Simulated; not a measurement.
input.yaml:

```yaml
crystal:
  lattice:
    - [0.0, 2.9695478052, 2.9695478052]
    - [2.9695478052, 0.0, 2.9695478052]
    - [2.9695478052, 2.9695478052, 0.0]
  atoms:
    - { symbol: Sc, position: [0.5, 0.5, 0.5] }
    - { symbol: Bi, position: [0.0, 0.0, 0.0] }
basis:
  ecutwfc: 420
  ecutrho_ratio: 4
kpoints:
  mp_grid: { grid: [10, 10, 10] }
hamiltonian:
  xc: pbesol
scf:
  occupations: { method: gaussian, width: 0.05 }
output:
  forces: true
  stress: true
  eigenvalues: true
```

Launched as:
```sh
dft run input.yaml --threads 4 --pin off --max-ram 4096MiB --backend cpu --events-out ev --progress --plain --runs-dir out
```

This is a trial structure made by placing the elements on a prototype's sites, so it needn't be the stable form.

What the program printed, in part:

```
Pseudopotentials: kind: paw
Pseudopotential: Sc, paw, valence charge 11, recommended cutoff 420 eV (normal), Sc.paw
Pseudopotential: Bi, paw, valence charge 15, recommended cutoff 420 eV (normal), Bi.paw
Crystal: 2 atoms, lattice volume = 52.372 Å³
Basis set: ecut = 420 eV, 965 PW (Γ), exchange–correlation on 60×60×60 points (8 copies of the dense FFT grid, shifted against one another)
Bands: 17, of which v1, the nominal top of the filled ones, is band 13 counted from 1 (12 counted from 0)
Symmetry: 48 space group operations
Space group: Fm-3m (ITA 225), of the structure as read, at distance tolerance 3.7e-5 Å
k-points: 47 of 1000
Initial density: superposition of atomic densities (neutral atoms: chi_scale 0, normalization atom), corrected by the library's trained network
Initial wavefunctions: pseudopotential atomic-orbital guess
Functional: x = pbesol(κ = 0.804, μ = 0.12346), c = pbesol(β = 0.046)
```

```
SCF iter   1: F=—  HF=-14354.850131 eV  |F-HF|=—  |Δ(HF+E_count)|=         —  Δρ=5.10e-3  dr2=1.92e-2
SCF iter   2: F=—  HF=-14354.845562 eV  |F-HF|=—  |Δ(HF+E_count)|=   4.57e-3  Δρ=1.05e-3  dr2=7.57e-4
SCF iter   3: F=—  HF=-14354.845477 eV  |F-HF|=—  |Δ(HF+E_count)|=   8.46e-5  Δρ=2.71e-4  dr2=1.59e-5
SCF iter   4: F=—  HF=-14354.845479 eV  |F-HF|=—  |Δ(HF+E_count)|=   1.98e-6  Δρ=2.52e-5  dr2=2.56e-7
SCF iter   5: F=-14354.845479 eV  HF=-14354.845479 eV  |F-HF|=3.69e-8  |Δ(HF+E_count)|=   1.12e-8  Δρ=6.94e-6  dr2=3.48e-8
SCF iter   6: F=-14354.845479 eV  HF=-14354.845479 eV  |F-HF|=6.09e-10  |Δ(HF+E_count)|=   1.74e-8  Δρ=1.11e-6  dr2=7.16e-10
```

```
SCF 1 converged in 6 iterations: F = -14354.845479 eV  dr2 = 7.16e-10
SCF converged after 6 iterations
Free energy (F): -14354.845479 eV
E sigma→0 (E₀):  -14354.845170 eV
Entropy (-TS):   -0.000618 eV (-0.309 meV/atom)
Fermi energy:    11.286140 eV
--- Forces (eV/Å), atoms counted from 1 ---
  atom   1  Sc     0.00000000     0.00000000     0.00000000
  atom   2  Bi     0.00000000     0.00000000     0.00000000
--- Stress (GPa, compression-positive) ---
       -0.002127       0.000000       0.000000
        0.000000      -0.002127       0.000000
        0.000000       0.000000      -0.002127
  P = ⅓ Tr σ = -0.0021 GPa (-0.021 kbar)
```

In short (PBEsol): pressure 0.0 GPa, gap on the mesh zero (metallic).

It took roughly 2.3 core-seconds on a shared host.

Absolute energies hang on the potentials; compare differences alone.

Scalar-relativistic only: spin–orbit splittings of the heavy atoms' levels are missing.
